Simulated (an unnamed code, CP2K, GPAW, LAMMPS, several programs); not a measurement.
# BN from cheap methods to r2SCAN, part 2 of 3

BN is computed with 10 methods, from the cheapest up to r2SCAN.

Several programs; a static lattice, no spin polarisation.

## (4) DFTB (tight binding, CP2K 2026.2)

Contents of run.inp:

```
&GLOBAL
 PROJECT run
 RUN_TYPE ENERGY_FORCE
 PRINT_LEVEL LOW
&END GLOBAL
&FORCE_EVAL
 METHOD QS
 STRESS_TENSOR ANALYTICAL
 &DFT
  &QS
   METHOD DFTB
   &DFTB
    SELF_CONSISTENT F
    &PARAMETER
     PARAM_FILE_PATH DFTB/nonscc
     PARAM_FILE_NAME nonscc_parameter
    &END PARAMETER
   &END DFTB
  &END QS
  &POISSON
   &EWALD
    EWALD_TYPE SPME
    GMAX 25
   &END EWALD
  &END POISSON
  &KPOINTS
   SCHEME MONKHORST-PACK 7 7 7
   SYMMETRY F
   FULL_GRID F
  &END KPOINTS
  &SCF
   ADDED_MOS 8
   EPS_SCF 1e-6
   MAX_SCF 80
   &DIAGONALIZATION
   &END DIAGONALIZATION
   &MIXING
    METHOD DIRECT_P_MIXING
    ALPHA 0.3
   &END MIXING
   &SMEAR
    METHOD FERMI_DIRAC
    ELECTRONIC_TEMPERATURE [K] 232
   &END SMEAR
   &PRINT
    &ITERATION_INFO
    &END ITERATION_INFO
   &END PRINT
  &END SCF
  &PRINT
   &BAND_STRUCTURE
    FILE_NAME bands.bs
    ADDED_MOS 6
    &KPOINT_SET
     UNITS B_VECTOR
     SPECIAL_POINT 0.00000000 0.00000000 0.00000000
     NPOINTS 0
    &END KPOINT_SET
    &KPOINT_SET
     UNITS B_VECTOR
     SPECIAL_POINT -0.50000000 -0.50000000 0.00000000
     NPOINTS 0
    &END KPOINT_SET
    &KPOINT_SET
     UNITS B_VECTOR
     SPECIAL_POINT -0.37500000 -0.37500000 0.25000000
     NPOINTS 0
    &END KPOINT_SET
    &KPOINT_SET
     UNITS B_VECTOR
     SPECIAL_POINT -0.37500000 0.00000000 0.37500000
     NPOINTS 0
    &END KPOINT_SET
    &KPOINT_SET
     UNITS B_VECTOR
     SPECIAL_POINT 0.00000000 0.00000000 0.50000000
     NPOINTS 0
    &END KPOINT_SET
    &KPOINT_SET
     UNITS B_VECTOR
     SPECIAL_POINT -0.50000000 -0.25000000 0.25000000
     NPOINTS 0
    &END KPOINT_SET
    &KPOINT_SET
     UNITS B_VECTOR
     SPECIAL_POINT 0.00000000 0.50000000 0.50000000
     NPOINTS 0
    &END KPOINT_SET
    &KPOINT_SET
     UNITS B_VECTOR
     SPECIAL_POINT 0.25000000 0.00000000 0.00000000
     NPOINTS 0
    &END KPOINT_SET
    &KPOINT_SET
     UNITS B_VECTOR
     SPECIAL_POINT 0.00000000 0.25000000 0.00000000
     NPOINTS 0
    &END KPOINT_SET
    &KPOINT_SET
     UNITS B_VECTOR
     SPECIAL_POINT 0.00000000 0.00000000 0.25000000
     NPOINTS 0
    &END KPOINT_SET
    &KPOINT_SET
     UNITS B_VECTOR
     SPECIAL_POINT 0.25000000 0.25000000 0.00000000
     NPOINTS 0
    &END KPOINT_SET
    &KPOINT_SET
     UNITS B_VECTOR
     SPECIAL_POINT 0.25000000 0.00000000 0.25000000
     NPOINTS 0
    &END KPOINT_SET
    &KPOINT_SET
     UNITS B_VECTOR
     SPECIAL_POINT 0.00000000 0.25000000 0.25000000
     NPOINTS 0
    &END KPOINT_SET
    &KPOINT_SET
     UNITS B_VECTOR
     SPECIAL_POINT 0.25000000 0.25000000 0.25000000
     NPOINTS 0
    &END KPOINT_SET
   &END BAND_STRUCTURE
  &END PRINT
 &END DFT
 &SUBSYS
  &CELL
   A 2.55240865 0.00000000 0.00000000
   B 1.27620433 2.21045073 0.00000000
   C 1.27620433 0.73681691 2.08403294
  &END CELL
  &COORD
   SCALED
   B -0.00000000 0.00000000 0.00000000
   N 0.25000000 0.25000000 0.25000000
  &END COORD
 &END SUBSYS
 &PRINT
  &STRESS_TENSOR
  &END STRESS_TENSOR
  &FORCES
  &END FORCES
 &END PRINT
&END FORCE_EVAL
```

Started as:

```bash
$ cp2k.psmp -i run.inp
```

The log of the run (excerpt; [...] marks lines left out):

```text
[...]
 CP2K| version string:                                       CP2K version 2026.2
[...]
                             - Atoms:                                          2
[...]
                             - Spherical basis functions:                      8
[...]
 Number of electrons:                                                          8
[...]
  Fermi energy:                                                -0.13833578369946
[...]
 ENERGY| Total FORCE_EVAL ( QS ) energy [hartree]             -3.493578734343941
 FORCES| Atomic forces [hartree/bohr]
 FORCES|   Atom     x               y               z               |f|
 FORCES|      1  9.05303252E-11  4.59616869E-12 -1.27087499E-10   1.56102841E-10
 FORCES|      2 -9.05303251E-11 -4.59616828E-12  1.27087499E-10   1.56102841E-10
 FORCES| Sum     3.98899579E-20  4.08402229E-19  3.90369692E-19
 FORCES| Total atomic force                                       5.66367448E-19
[...]
```

Hardware: 2 threads of Arm Neoverse V2, shared host.

Gap 9.57 eV; pressure 24.3 GPa.

## (5) DFTB: relaxing cell and atoms

Contents of run.inp:

```
&GLOBAL
 PROJECT run
 RUN_TYPE CELL_OPT
 PRINT_LEVEL LOW
&END GLOBAL
&MOTION
 &CELL_OPT
  OPTIMIZER BFGS
  KEEP_SPACE_GROUP T
  KEEP_SYMMETRY F
  EXTERNAL_PRESSURE [bar] 0.0
  PRESSURE_TOLERANCE [bar] 300
  MAX_FORCE 3e-4
  MAX_ITER 30
 &END CELL_OPT
 &PRINT
  &CELL
  &END CELL
  &FORCES
  &END FORCES
  &STRESS
  &END STRESS
 &END PRINT
&END MOTION
&FORCE_EVAL
 METHOD QS
 STRESS_TENSOR ANALYTICAL
 &DFT
  &QS
   METHOD DFTB
   &DFTB
    SELF_CONSISTENT F
    &PARAMETER
     PARAM_FILE_PATH DFTB/nonscc
     PARAM_FILE_NAME nonscc_parameter
    &END PARAMETER
   &END DFTB
  &END QS
  &POISSON
   &EWALD
    EWALD_TYPE SPME
    GMAX 25
   &END EWALD
  &END POISSON
  &KPOINTS
   SCHEME MONKHORST-PACK 7 7 7
   SYMMETRY F
   FULL_GRID F
  &END KPOINTS
  &SCF
   ADDED_MOS 8
   EPS_SCF 1e-6
   MAX_SCF 80
   &DIAGONALIZATION
   &END DIAGONALIZATION
   &MIXING
    METHOD DIRECT_P_MIXING
    ALPHA 0.3
   &END MIXING
   &SMEAR
    METHOD FERMI_DIRAC
    ELECTRONIC_TEMPERATURE [K] 232
   &END SMEAR
   &PRINT
    &ITERATION_INFO
    &END ITERATION_INFO
   &END PRINT
  &END SCF
 &END DFT
 &SUBSYS
  &CELL
   A 2.55240865 0.00000000 0.00000000
   B 1.27620433 2.21045073 0.00000000
   C 1.27620433 0.73681691 2.08403294
  &END CELL
  &COORD
   SCALED
   B -0.00000000 0.00000000 0.00000000
   N 0.25000000 0.25000000 0.25000000
  &END COORD
 &END SUBSYS
 &PRINT
  &STRESS_TENSOR
  &END STRESS_TENSOR
  &FORCES
  &END FORCES
 &END PRINT
&END FORCE_EVAL
```

Started as:

```bash
$ cp2k.psmp -i run.inp
```

The log of the run (excerpt; [...] marks lines left out):

```text
[...]
 CP2K| version string:                                       CP2K version 2026.2
[...]
                             - Atoms:                                          2
[...]
                             - Spherical basis functions:                      8
[...]
 Number of electrons:                                                          8
[...]
 ENERGY| Total FORCE_EVAL ( QS ) energy [hartree]             -3.493578734343940
[...]
 OPT| Step number                                                              0
[...]
 OPT| Total energy [hartree]                                       -3.4935787343
[...]
 OPT| Step number                                                              3
[...]
 OPT| Total energy [hartree]                                       -3.4958078235
[...]
 OPT| Step number                                                              4
[...]
 OPT| Total energy [hartree]                                       -3.4958024947
[...]
 ***                    GEOMETRY OPTIMIZATION COMPLETED                      ***
[...]
  Fermi energy:                                                -0.16985819551689
[...]
 ENERGY| Total FORCE_EVAL ( QS ) energy [hartree]             -3.495802494674317
```

The relaxation did not end in a sound minimum, so its cell isn't used.

## (6) PBE/DZVP (small basis, CP2K 2026.2)

A small atomic basis brings errors of its own in gap and pressure, and the grid adds noise to the pressure.

Contents of run.inp:

```
&GLOBAL
 PROJECT run
 RUN_TYPE ENERGY_FORCE
 PRINT_LEVEL LOW
&END GLOBAL
&FORCE_EVAL
 METHOD QS
 STRESS_TENSOR ANALYTICAL
 &DFT
  BASIS_SET_FILE_NAME BASIS_MOLOPT
  POTENTIAL_FILE_NAME GTH_POTENTIALS
  &QS
   EXTRAPOLATION USE_GUESS
  &END QS
  &MGRID
   CUTOFF 500
   REL_CUTOFF 50
  &END MGRID
  &XC
   &XC_FUNCTIONAL PBE
   &END XC_FUNCTIONAL
  &END XC
  &KPOINTS
   SCHEME MONKHORST-PACK 7 7 7
   SYMMETRY F
   FULL_GRID F
  &END KPOINTS
  &SCF
   ADDED_MOS 8
   EPS_SCF 1e-6
   MAX_SCF 80
   &DIAGONALIZATION
   &END DIAGONALIZATION
   &MIXING
    METHOD BROYDEN_MIXING
    ALPHA 0.3
   &END MIXING
   &SMEAR
    METHOD FERMI_DIRAC
    ELECTRONIC_TEMPERATURE [K] 232
   &END SMEAR
   &PRINT
    &ITERATION_INFO
    &END ITERATION_INFO
   &END PRINT
  &END SCF
  &PRINT
   &BAND_STRUCTURE
    FILE_NAME bands.bs
    ADDED_MOS 6
    &KPOINT_SET
     UNITS B_VECTOR
     SPECIAL_POINT 0.00000000 0.00000000 0.00000000
     NPOINTS 0
    &END KPOINT_SET
    &KPOINT_SET
     UNITS B_VECTOR
     SPECIAL_POINT -0.50000000 -0.50000000 0.00000000
     NPOINTS 0
    &END KPOINT_SET
    &KPOINT_SET
     UNITS B_VECTOR
     SPECIAL_POINT -0.37500000 -0.37500000 0.25000000
     NPOINTS 0
    &END KPOINT_SET
    &KPOINT_SET
     UNITS B_VECTOR
     SPECIAL_POINT -0.37500000 0.00000000 0.37500000
     NPOINTS 0
    &END KPOINT_SET
    &KPOINT_SET
     UNITS B_VECTOR
     SPECIAL_POINT 0.00000000 0.00000000 0.50000000
     NPOINTS 0
    &END KPOINT_SET
    &KPOINT_SET
     UNITS B_VECTOR
     SPECIAL_POINT -0.50000000 -0.25000000 0.25000000
     NPOINTS 0
    &END KPOINT_SET
    &KPOINT_SET
     UNITS B_VECTOR
     SPECIAL_POINT 0.00000000 0.50000000 0.50000000
     NPOINTS 0
    &END KPOINT_SET
    &KPOINT_SET
     UNITS B_VECTOR
     SPECIAL_POINT 0.25000000 0.00000000 0.00000000
     NPOINTS 0
    &END KPOINT_SET
    &KPOINT_SET
     UNITS B_VECTOR
     SPECIAL_POINT 0.00000000 0.25000000 0.00000000
     NPOINTS 0
    &END KPOINT_SET
    &KPOINT_SET
     UNITS B_VECTOR
     SPECIAL_POINT 0.00000000 0.00000000 0.25000000
     NPOINTS 0
    &END KPOINT_SET
    &KPOINT_SET
     UNITS B_VECTOR
     SPECIAL_POINT 0.25000000 0.25000000 0.00000000
     NPOINTS 0
    &END KPOINT_SET
    &KPOINT_SET
     UNITS B_VECTOR
     SPECIAL_POINT 0.25000000 0.00000000 0.25000000
     NPOINTS 0
    &END KPOINT_SET
    &KPOINT_SET
     UNITS B_VECTOR
     SPECIAL_POINT 0.00000000 0.25000000 0.25000000
     NPOINTS 0
    &END KPOINT_SET
    &KPOINT_SET
     UNITS B_VECTOR
     SPECIAL_POINT 0.25000000 0.25000000 0.25000000
     NPOINTS 0
    &END KPOINT_SET
   &END BAND_STRUCTURE
  &END PRINT
 &END DFT
 &SUBSYS
  &CELL
   A 2.55240865 0.00000000 0.00000000
   B 1.27620433 2.21045073 0.00000000
   C 1.27620433 0.73681691 2.08403294
  &END CELL
  &COORD
   SCALED
   B -0.00000000 0.00000000 0.00000000
   N 0.25000000 0.25000000 0.25000000
  &END COORD
  &KIND B
   BASIS_SET DZVP-MOLOPT-SR-GTH
   POTENTIAL GTH-PBE
  &END KIND
  &KIND N
   BASIS_SET DZVP-MOLOPT-SR-GTH
   POTENTIAL GTH-PBE
  &END KIND
 &END SUBSYS
 &PRINT
  &STRESS_TENSOR
  &END STRESS_TENSOR
  &FORCES
  &END FORCES
 &END PRINT
&END FORCE_EVAL
```

Started as:

```bash
$ cp2k.psmp -i run.inp
```

The log of the run (excerpt; [...] marks lines left out):

```text
[...]
 CP2K| version string:                                       CP2K version 2026.2
[...]
                             - Atoms:                                          2
[...]
                             - Spherical basis functions:                     26
[...]
 Number of electrons:                                                          8
[...]
  *** SCF run converged in     9 steps ***
[...]
  Overlap energy of the core charge distribution:               0.00000010815695
  Self energy of the core charge distribution:                -30.91005782344042
  Core Hamiltonian energy:                                      9.58163502133392
  Hartree energy:                                              12.18797013434391
  Exchange-correlation energy:                                 -3.73026692042479
  Electronic entropic energy:                                  -0.00000000000000
  Fermi energy:                                                 0.42215756577410
  Total energy:                                               -12.87071948003044
  Total energy (extrapolated to T->0):                        -12.87071948003044
[...]
 ENERGY| Total FORCE_EVAL ( QS ) energy [hartree]            -12.870719568363821
[...]
```

Hardware: 2 threads of Arm Neoverse V2, shared host.

Gap 4.54 eV; pressure 6.1 GPa.

Further single points at scaled volumes (the reference cell, shape and fractional coordinates held; logs not shown):

| volume (Å³/atom) | energy (meV/atom, from the lowest) |
| --- | --- |
| 5.17 | 151.4 |
| 5.53 | 41.6 |
| 5.88 | 0.0 |
| 6.23 | 10.0 |
| 6.58 | 59.3 |

A third-order Birch-Murnaghan fit gives V₀ = 5.97 Å³ an atom and B₀ = 366 GPa, with shape and fractional coordinates held.

## (7) PBE/SZV (small basis, CP2K 2026.2)

Contents of run.inp:

```
&GLOBAL
 PROJECT run
 RUN_TYPE ENERGY_FORCE
 PRINT_LEVEL LOW
&END GLOBAL
&FORCE_EVAL
 METHOD QS
 STRESS_TENSOR ANALYTICAL
 &DFT
  BASIS_SET_FILE_NAME BASIS_MOLOPT
  POTENTIAL_FILE_NAME GTH_POTENTIALS
  &QS
   EXTRAPOLATION USE_GUESS
  &END QS
  &MGRID
   CUTOFF 500
   REL_CUTOFF 50
  &END MGRID
  &XC
   &XC_FUNCTIONAL PBE
   &END XC_FUNCTIONAL
  &END XC
  &KPOINTS
   SCHEME MONKHORST-PACK 7 7 7
   SYMMETRY F
   FULL_GRID F
  &END KPOINTS
  &SCF
   ADDED_MOS 8
   EPS_SCF 1e-6
   MAX_SCF 80
   &DIAGONALIZATION
   &END DIAGONALIZATION
   &MIXING
    METHOD BROYDEN_MIXING
    ALPHA 0.3
   &END MIXING
   &SMEAR
    METHOD FERMI_DIRAC
    ELECTRONIC_TEMPERATURE [K] 232
   &END SMEAR
   &PRINT
    &ITERATION_INFO
    &END ITERATION_INFO
   &END PRINT
  &END SCF
  &PRINT
   &BAND_STRUCTURE
    FILE_NAME bands.bs
    ADDED_MOS 6
    &KPOINT_SET
     UNITS B_VECTOR
     SPECIAL_POINT 0.00000000 0.00000000 0.00000000
     NPOINTS 0
    &END KPOINT_SET
    &KPOINT_SET
     UNITS B_VECTOR
     SPECIAL_POINT -0.50000000 -0.50000000 0.00000000
     NPOINTS 0
    &END KPOINT_SET
    &KPOINT_SET
     UNITS B_VECTOR
     SPECIAL_POINT -0.37500000 -0.37500000 0.25000000
     NPOINTS 0
    &END KPOINT_SET
    &KPOINT_SET
     UNITS B_VECTOR
     SPECIAL_POINT -0.37500000 0.00000000 0.37500000
     NPOINTS 0
    &END KPOINT_SET
    &KPOINT_SET
     UNITS B_VECTOR
     SPECIAL_POINT 0.00000000 0.00000000 0.50000000
     NPOINTS 0
    &END KPOINT_SET
    &KPOINT_SET
     UNITS B_VECTOR
     SPECIAL_POINT -0.50000000 -0.25000000 0.25000000
     NPOINTS 0
    &END KPOINT_SET
    &KPOINT_SET
     UNITS B_VECTOR
     SPECIAL_POINT 0.00000000 0.50000000 0.50000000
     NPOINTS 0
    &END KPOINT_SET
    &KPOINT_SET
     UNITS B_VECTOR
     SPECIAL_POINT 0.25000000 0.00000000 0.00000000
     NPOINTS 0
    &END KPOINT_SET
    &KPOINT_SET
     UNITS B_VECTOR
     SPECIAL_POINT 0.00000000 0.25000000 0.00000000
     NPOINTS 0
    &END KPOINT_SET
    &KPOINT_SET
     UNITS B_VECTOR
     SPECIAL_POINT 0.00000000 0.00000000 0.25000000
     NPOINTS 0
    &END KPOINT_SET
    &KPOINT_SET
     UNITS B_VECTOR
     SPECIAL_POINT 0.25000000 0.25000000 0.00000000
     NPOINTS 0
    &END KPOINT_SET
    &KPOINT_SET
     UNITS B_VECTOR
     SPECIAL_POINT 0.25000000 0.00000000 0.25000000
     NPOINTS 0
    &END KPOINT_SET
    &KPOINT_SET
     UNITS B_VECTOR
     SPECIAL_POINT 0.00000000 0.25000000 0.25000000
     NPOINTS 0
    &END KPOINT_SET
    &KPOINT_SET
     UNITS B_VECTOR
     SPECIAL_POINT 0.25000000 0.25000000 0.25000000
     NPOINTS 0
    &END KPOINT_SET
   &END BAND_STRUCTURE
  &END PRINT
 &END DFT
 &SUBSYS
  &CELL
   A 2.55240865 0.00000000 0.00000000
   B 1.27620433 2.21045073 0.00000000
   C 1.27620433 0.73681691 2.08403294
  &END CELL
  &COORD
   SCALED
   B -0.00000000 0.00000000 0.00000000
   N 0.25000000 0.25000000 0.25000000
  &END COORD
  &KIND B
   BASIS_SET SZV-MOLOPT-SR-GTH
   POTENTIAL GTH-PBE
  &END KIND
  &KIND N
   BASIS_SET SZV-MOLOPT-SR-GTH
   POTENTIAL GTH-PBE
  &END KIND
 &END SUBSYS
 &PRINT
  &STRESS_TENSOR
  &END STRESS_TENSOR
  &FORCES
  &END FORCES
 &END PRINT
&END FORCE_EVAL
```

Started as:

```bash
$ cp2k.psmp -i run.inp
```

The log of the run (excerpt; [...] marks lines left out):

```text
[...]
 CP2K| version string:                                       CP2K version 2026.2
[...]
                             - Atoms:                                          2
[...]
                             - Spherical basis functions:                      8
[...]
 Number of electrons:                                                          8
[...]
  *** SCF run converged in     8 steps ***
[...]
  Overlap energy of the core charge distribution:               0.00000010815695
  Self energy of the core charge distribution:                -30.91005782344042
  Core Hamiltonian energy:                                      9.82776640458440
  Hartree energy:                                              11.99537502194519
  Exchange-correlation energy:                                 -3.74291182713408
  Electronic entropic energy:                                  -0.00000000000000
  Fermi energy:                                                 0.62792931647656
  Total energy:                                               -12.82982811588797
  Total energy (extrapolated to T->0):                        -12.82982811588797
[...]
 ENERGY| Total FORCE_EVAL ( QS ) energy [hartree]            -12.829829231708048
[...]
```

Hardware: 2 threads of Arm Neoverse V2, shared host.

Gap 8.49 eV; pressure 20.6 GPa.

Further single points at scaled volumes (the reference cell, shape and fractional coordinates held; logs not shown):

| volume (Å³/atom) | energy (meV/atom, from the lowest) |
| --- | --- |
| 5.17 | 249.7 |
| 5.53 | 96.0 |
| 5.88 | 18.9 |
| 6.23 | 0.0 |
| 6.58 | 25.8 |

A third-order Birch-Murnaghan fit gives V₀ = 6.19 Å³ an atom and B₀ = 365 GPa, with shape and fractional coordinates held.

(Continued in part 3 of 3.)
